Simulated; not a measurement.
The calculation used an electronic-structure code, DFT PBE, scalar-relativistic, plane waves, PAW. Settings: cutoff 420 eV, Γ-centred meshes spaced at most about 0.3 Å⁻¹, and about 0.25 Å⁻¹ or finer for metals (2π included), Gaussian smearing. No spin polarisation.

All energies are static (0 K, no zero-point motion).

Compare these two cells of NaWSe₃, each relaxed at this level.

A.

```cif
data_structure
_symmetry_space_group_name_H-M 'Pm-3m'
_symmetry_Int_Tables_number 221
_cell_length_a 5.0053
_cell_length_b 5.0053
_cell_length_c 5.0053
_cell_angle_alpha 90.000
_cell_angle_beta 90.000
_cell_angle_gamma 90.000
_cell_volume 125.40
loop_
_atom_site_label
_atom_site_type_symbol
_atom_site_symmetry_multiplicity
_atom_site_Wyckoff_symbol
_atom_site_fract_x
_atom_site_fract_y
_atom_site_fract_z
_atom_site_occupancy
Na1 Na 1 a 0.00000 0.00000 0.00000 1
W1 W 1 b 0.50000 0.50000 0.50000 1
Se1 Se 3 c 0.00000 0.50000 0.50000 1
```

B.

```cif
data_structure
_symmetry_space_group_name_H-M 'P4mm'
_symmetry_Int_Tables_number 99
_cell_length_a 4.7481
_cell_length_b 4.7481
_cell_length_c 6.1982
_cell_angle_alpha 90.000
_cell_angle_beta 90.000
_cell_angle_gamma 90.000
_cell_volume 139.73
loop_
_atom_site_label
_atom_site_type_symbol
_atom_site_symmetry_multiplicity
_atom_site_Wyckoff_symbol
_atom_site_fract_x
_atom_site_fract_y
_atom_site_fract_z
_atom_site_occupancy
Na1 Na 1 b 0.50000 0.50000 0.34628 1
W1 W 1 a 0.00000 0.00000 0.81854 1
Se1 Se 2 c 0.00000 0.50000 0.68991 1
Se2 Se 1 a 0.00000 0.00000 0.19164 1
```

Question: Which form is favoured at zero pressure, and by what margin per atom?

Answer: B is lower, by 42 meV/atom. A has the cubic perovskite type, space group Pm-3m (No. 221), 25.1 Å³/atom and no gap on its mesh; B has space group P4mm (No. 99), 27.9 Å³/atom and no gap. Counting Se atoms around Na and W (those within 1.25 times the shortest such distance or 1.15 times the sum of covalent radii; a plus sign parts nearer from farther groups; the shortest distance is added where it is long for a bond), A has Na 12 from 3.5 Å, W 6 and B has Na 4+4, W 5. The lower one is the more open, so pressure narrows the difference. In A, Na has 12 Se at 3.54 Å; around W lie 6 Se at 2.50 Å; around Se lie 2 W at 2.50 Å, 4 Na at 3.54 Å and 8 Se at 3.54 Å. In B, around Na lie 4 Se at 3.19 Å and 4 Se at 3.49 Å; around W lie 1 Se at 2.31 Å and 4 Se at 2.50 Å; around Se on a site of symmetry 2mm lie 2 W at 2.50 Å and 2 Na at 3.19 Å; 1 more site not described. Both come from invented guesses.

These runs have no spin–orbit coupling, which can matter for W. In Pm-3m, P4mm an odd number of electrons in the primitive cell allows no gap without spin; a larger cell or a magnetic state could open one. A magnetic state wasn't ruled out in cells without spin, among them Pm-3m, P4mm. Cells relaxed within their symmetry can be saddle points.
